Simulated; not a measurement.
**Charge transition levels of Bi started on a B site in zincblende BN**

Supercell of 64 atoms (a = 7.212 Å, b = 7.212 Å, c = 7.212 Å, α = 90.00°, β = 90.00°, γ = 90.00°), the single k point (¼, ¼, ¼) without its symmetry partners, the program with PAW and plane waves, without spin–orbit coupling. Each charge state was relaxed with PBEsol; other functionals are single points on PBEsol atoms; where several starts ran, each row takes the lowest. The valence top and gap of the host come from its small cell on a dense mesh, with the band extrema sought between the mesh points, lined up by the mean potential. Energies hold the monopole and alignment terms (assumed dielectric constant 7.1) and put the Fermi level at the host's valence top.

PBEsol (host gap 4.30 eV):

| charge | energy less that of q = +2 (eV) | moment (μB) | nearest atoms to the placed atom or the middle of the vacant sites (Å) |
| --- | --- | --- | --- |
| +2 | 0.000 | 0 (no spin) | N 1.93, N 1.93, N 1.93, N 1.93 |
| +1 | 2.257 | 1.0 | N 1.97, N 1.97, N 1.97, N 1.98 |
| 0 | 5.704 | 0 (no spin) | N 2.02, N 2.02, N 2.02, N 2.02 |
| −1* | 11.330 | 1.0 | N 2.02, N 2.02, N 2.03, N 2.06 |

**Question.** Where do the PBEsol transition levels lie? A level (q/q′) is [E(q′) − E(q)]/(q − q′).

**Answer.** Among the charges computed, from the valence top: (+2/+1) at 2.26 eV; (+1/0) at 3.45 eV; (0/−1) at 5.63 eV (with a starred state), above the gap.

**Question.** With a host gap of 5.80 eV, estimate where HSE06 puts the levels of the charges +2, +1, 0.

**Answer.** Among the charges computed, from the valence top: (+2/+1) at 3.25 eV; (+1/0) at 4.50 eV.

HSE06 (host gap 5.80 eV):

| charge | energy less that of q = +2 (eV) | moment (μB) | nearest atoms to the placed atom or the middle of the vacant sites (Å) |
| --- | --- | --- | --- |
| +2 | 0.000 | 0 (no spin) | N 1.93, N 1.93, N 1.93, N 1.93 |
| +1 | 3.246 | 1.0 | N 1.97, N 1.97, N 1.97, N 1.98 |
| 0 | 7.745 | 0 (no spin) | N 2.02, N 2.02, N 2.02, N 2.02 |

**Question.** By HSE06 the formation energies against the elements at the valence top are 11.48 eV (q = +2), 14.72 eV (q = +1), 19.21 eV (q = 0). Which of these states is stable with the Fermi level 1.45 eV above the valence top?

**Answer.** E(q) + q·E_F gives 14.38 eV (q = +2), 16.17 eV (q = +1), 19.21 eV (q = 0), so q = +2 (charges beyond the list could lie lower).

* the charge sits partly or wholly in a band of the host, so this cell can't place a level with this state, and a match or miss with it says little.

A level within a few tenths of an eV of an edge may be shallow, or near the edge only because that functional's gap is too small. A cell of this size at one k point can't place a shallow carrier.

Semilocal functionals tend to spread a hole or an electron that a hybrid traps, and a hybrid on PBEsol atoms lacks the distortion that traps it.

The alignment term reaches 1.15 eV here, and the levels are uncertain by a good part of that.

By PBEsol the host's top filled band at this k point lies 0.38 eV below the valence top and its lowest empty band 1.15 eV above the conduction edge. A charge in those bands shifts the levels by as much, and the point-charge term doesn't apply to it.

A level outside the gap means that one of its two charge states isn't stable for a Fermi level in the gap, in this cell.

Bismuth on the boron site acts as a deep double donor: both functionals put (+2/+1) near mid-gap and (+1/0) high in the gap, yet well short of the conduction edge. Formal electron counting explains this. The neutral state corresponds to Bi(III) with a filled 6s shell, and removing two electrons leads towards Bi(V). The level being emptied is probably an antibonding mix of Bi 6s and N 2p, which fits the shortening of the nearest Bi–N distances from 2.02 to 1.93 Å as it loses electrons. Compression of the large Bi atom in a boron-sized site should push this level up further.

The order of the levels gives +1 a stability window, whereas bismuth often skips the intermediate 6s¹ configuration; the stiff lattice probably limits the relaxation that would favour skipping. The HSE06 formation energy, 11.48 eV even at the valence top, suggests negligible equilibrium incorporation as an isolated substituent. Whether an adjacent nitrogen vacancy would relieve enough strain to change this remains open.

Wall-clock times, where recorded: PBEsol single point (3 runs, 2 to 12 atoms), 0.5 to 3.6 s each on 7 to 8 threads, plus one NVIDIA GB300 GPU for 2 of the runs; PBEsol relaxation (4 runs, 64 atoms), 23 to 56 s each on 7 threads; HSE06 single point (6 runs, 2 to 64 atoms), 7.4 s to 12 min each on 7 to 8 threads, plus one NVIDIA GB300 GPU for 2 of the runs. They ran on 7 to 8 threads of Arm Neoverse V2 (where recorded), plus one NVIDIA GB300 GPU for 4 of the runs. Launch command of the longest: `dft run in.yaml --threads 8 --pin off --max-ram 118750MiB --runs-dir r --events-out ev --progress --plain --backend cuda --devices 0,`. This isn't a like-for-like benchmark. Some machines were shared with other jobs. The program was a development build.
